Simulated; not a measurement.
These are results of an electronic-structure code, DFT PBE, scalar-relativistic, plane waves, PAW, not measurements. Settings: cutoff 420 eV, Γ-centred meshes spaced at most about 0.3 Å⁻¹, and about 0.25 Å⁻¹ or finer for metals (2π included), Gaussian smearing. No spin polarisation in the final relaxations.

Temperature and zero-point effects are left out.

Two forms of CaHfO were relaxed alike.

A.

```cif
data_structure
_symmetry_space_group_name_H-M 'P4/nmm:1'
_symmetry_Int_Tables_number 129
_cell_length_a 3.7046
_cell_length_b 3.7046
_cell_length_c 9.0728
_cell_angle_alpha 90.000
_cell_angle_beta 90.000
_cell_angle_gamma 90.000
_cell_volume 124.52
loop_
_atom_site_label
_atom_site_type_symbol
_atom_site_symmetry_multiplicity
_atom_site_Wyckoff_symbol
_atom_site_fract_x
_atom_site_fract_y
_atom_site_fract_z
_atom_site_occupancy
Ca1 Ca 2 c 0.50000 0.00000 0.37369 1
Hf1 Hf 2 a 0.00000 0.00000 0.00000 1
O1 O 2 c 0.50000 0.00000 0.61958 1
```

B.

```cif
data_structure
_symmetry_space_group_name_H-M 'P4/nmm:1'
_symmetry_Int_Tables_number 129
_cell_length_a 3.6271
_cell_length_b 3.6271
_cell_length_c 10.9230
_cell_angle_alpha 90.000
_cell_angle_beta 90.000
_cell_angle_gamma 90.000
_cell_volume 143.70
loop_
_atom_site_label
_atom_site_type_symbol
_atom_site_symmetry_multiplicity
_atom_site_Wyckoff_symbol
_atom_site_fract_x
_atom_site_fract_y
_atom_site_fract_z
_atom_site_occupancy
Ca1 Ca 2 c 0.00000 0.50000 0.65048 1
Hf1 Hf 2 c 0.00000 0.50000 0.10467 1
O1 O 2 a 0.00000 0.00000 0.00000 1
```

Question: Which is lower in energy, and by how much?

Answer: B is lower, by 0.53 eV/atom. A has space group P4/nmm (No. 129), 20.8 Å³/atom and no gap on its mesh; B has space group P4/nmm (No. 129), 23.9 Å³/atom and no gap. Counting O atoms around Ca and Hf (those within 1.25 times the shortest such distance or 1.15 times the sum of covalent radii; a plus sign parts nearer from farther groups; the shortest distance is added where it is long for a bond), A has Ca 1+4, Hf 4 from 3.9 Å and B has Ca 4 from 4.2 Å, Hf 4. The lower one is the more open, so pressure narrows the difference. In A, around Ca lie 1 O at 2.23 Å, 4 O at 2.62 Å, 4 Ca at 3.48 Å and 4 Ca at 3.70 Å; Hf has 4 Hf at 2.62 Å and 4 Hf at 3.70 Å; around O lie 1 Ca at 2.23 Å and 4 Ca at 2.62 Å. In B, Ca is surrounded by 4 Ca at 3.63 Å, 4 Hf at 3.71 Å, 4 Ca at 4.17 Å and 4 O at 4.23 Å; Hf is surrounded by 4 O at 2.14 Å, 8 Hf at 3.44–3.63 Å and 4 Ca at 3.71 Å; O is surrounded by 4 Hf at 2.14 Å, 4 O at 2.56 Å, 4 O at 3.63 Å, 8 Hf at 4.21 Å and 4 Ca at 4.23 Å. Both come from invented guesses. A third cell relaxed alike, in P4/mmm, lies 169 meV/atom below the lower of the two.

Spin–orbit coupling, which can matter for Hf, is left out. Cells relaxed within their symmetry can be saddle points.

Timing: 3 of the runs behind this (PBE cell relaxation; inputs of 3 to 6 atoms) took 90 s to 3.4 min of wall time each, on one thread of Arm Neoverse V2. Launch command: `dft run input.yaml --threads 1 --pin off --max-ram 2560MiB --backend cpu --events-out ev --progress --plain --runs-dir out`. The hosts were shared, so the times are rough. The program was a development build.
